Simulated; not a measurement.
An input:

```yaml
crystal:
  lattice:
    - [2.3675941668, 0.0, 0.0]
    - [0.0, 2.3675941668, 0.0]
    - [0.0, 0.0, 2.3675941668]
  atoms:
    - { symbol: Cr, position: [0.0, 0.0, 0.0] }
hamiltonian:
  xc: blyp
  pseudopotentials:
    kind: paw
    paw:
      Cr: "pseudopotentials/Cr.paw"
basis:
  ecutwfc: 420
  fft_grid_basis: typed
kpoints:
  mp_grid: { grid: [15, 15, 15], shift: [0, 0, 0] }
magnetization:
  spin_polarized: false
scf:
  occupations: { method: fermi_dirac, width: 0.1 }
  lower_state_search: "off"
output:
  stress: true
```

Output

```
Engine: dft, aarch64-unknown-linux-gnu
Pseudopotentials: kind: paw
Pseudopotential: Cr, paw, valence charge 14, recommended cutoff 420 eV (normal) 
Functional definition: BLYP
  parameter beta = 0.0042
  parameter a = 0.04918
  parameter b = 0.132
  parameter c = 0.2533
  parameter d = 0.349
  exchange = b88_x(beta = beta)
  correlation = lyp_c(a = a, b = b, c = c, d = d)
Crystal: 1 atoms, lattice volume = 13.272 Å³
Basis set: ecut = 420 eV, 251 PW (Γ), exchange–correlation on 32×32×32 points (8 copies of the dense FFT grid, shifted against one another)
Bands: 11, of which v1, the nominal top of the filled ones, is band 7 counted from 1 (6 counted from 0)
Symmetry: 48 space group operations
Space group: Pm-3m (ITA 221), of the structure as read, at distance tolerance 2.4e-5 Å
k-points: 120 of 3375
Non-local potential: Cr, projectors of the file, l = 0: 3, l = 1: 2, l = 2: 3, l = 3: 1
PAW form: soft (Blöchl's): semilocal exchange-correlation on the pseudo side does not see the compensation charge
PAW frozen core: Cr, regenerated for the run's functional, and the local potential with it (the file was generated under x = pbe(κ = 0.804, μ = 0.2195149727645171), c = pbe(β = 0.06672455060314922))
PAW one-centre angular grid: Cr, 590 points (default); XC on 64 Gauss nodes
Initial density: superposition of atomic densities (neutral atoms: chi_scale 0, normalization atom), corrected by the library's trained network
Initial wavefunctions: pseudopotential atomic-orbital guess
Functional: x = b88, c = lyp
SCF iter   1: F=—  HF=-3383.760787 eV  |F-HF|=—  |Δ(HF+E_count)|=         —  Δρ=1.93e-2  dr2=4.22e-2  ethr=1.77e-3  ⟨swp⟩=3.6  Hψ=6312  notcnv=0
SCF iter   2: F=—  HF=-3383.751712 eV  |F-HF|=—  |Δ(HF+E_count)|=   9.08e-3  Δρ=5.79e-3  dr2=2.88e-3  ethr=3.02e-4  ⟨swp⟩=2.3  Hψ=2772  notcnv=0
SCF iter   3: F=—  HF=-3383.750992 eV  |F-HF|=—  |Δ(HF+E_count)|=   7.20e-4  Δρ=2.42e-3  dr2=4.65e-4  ethr=2.06e-5  ⟨swp⟩=1.9  Hψ=1619  notcnv=0
SCF iter   4: F=—  HF=-3383.750993 eV  |F-HF|=—  |Δ(HF+E_count)|=   4.77e-7  Δρ=4.94e-4  dr2=2.18e-5  ethr=3.32e-6  ⟨swp⟩=2.0  Hψ=1666  notcnv=0
SCF iter   5: F=—  HF=-3383.751068 eV  |F-HF|=—  |Δ(HF+E_count)|=   7.54e-5  Δρ=6.59e-5  dr2=4.41e-7  ethr=1.56e-7  ⟨swp⟩=2.0  Hψ=1684  notcnv=0
SCF iter   6: F=-3383.751068 eV  HF=-3383.751068 eV  |F-HF|=5.00e-9  |Δ(HF+E_count)|=   4.20e-8  Δρ=9.36e-6  dr2=7.92e-9  ethr=7.14e-10  ⟨swp⟩=4.0  Hψ=3880  notcnv=0
SCF 1 converged in 6 iterations: F = -3383.751068 eV  dr2 = 7.92e-9
SCF converged after 6 iterations
Free energy (F): -3383.751068 eV
Harris-Foulkes:  -3383.751068 eV  (|F-HF|=5.00e-9)
Internal energy: -3383.700085 eV  (E = F + TS)
E sigma→0 (E₀):  -3383.725577 eV
Entropy (-TS):   -0.050983 eV (-50.983 meV/atom)
Fermi energy:    16.995377 eV
--- Per-component energies (eV) ---
  E_band       = -174.028436
  E_kinetic    = 344.532076
  E_local      = -1367.142031  (includes V_loc(G=0)·N_el)
  E_nonlocal   = 81.392725
  E_hartree    = 592.333264
  E_xc         = -137.444446
  E_vxc        = -174.794487  (∫ρ·V_xc dr)
  E_paw        = -1206.262627  (= ΣΔE_a)
  E_vpaw       = -242.679188  (= ΣTr[D̂ρ^β])
  E_aug_tail   = 0.000293  (compensation charges beyond the density's cutoff)
  E_ewald      = -1691.124130
  E_core_change = 0.014790  (= ΣΔE_core)
  E_smearing   = -0.050983  (= −TS)
  E_closure    = -0.000000  (closes the sum)
  Σ components = -3383.751068   (vs F -3383.751068, Δ=0.00e0)
--- Stress (GPa, compression-positive) ---
        0.705663       0.000000       0.000000
        0.000000       0.705663       0.000000
        0.000000       0.000000       0.705663
  P = ⅓ Tr σ = 0.7057 GPa (7.057 kbar)
```

Timing: the BLYP equation of state behind this needed 1.6 s (wall time) on 2 threads of Arm Neoverse V1. The host was shared, so the time is rough. The program was a development build.
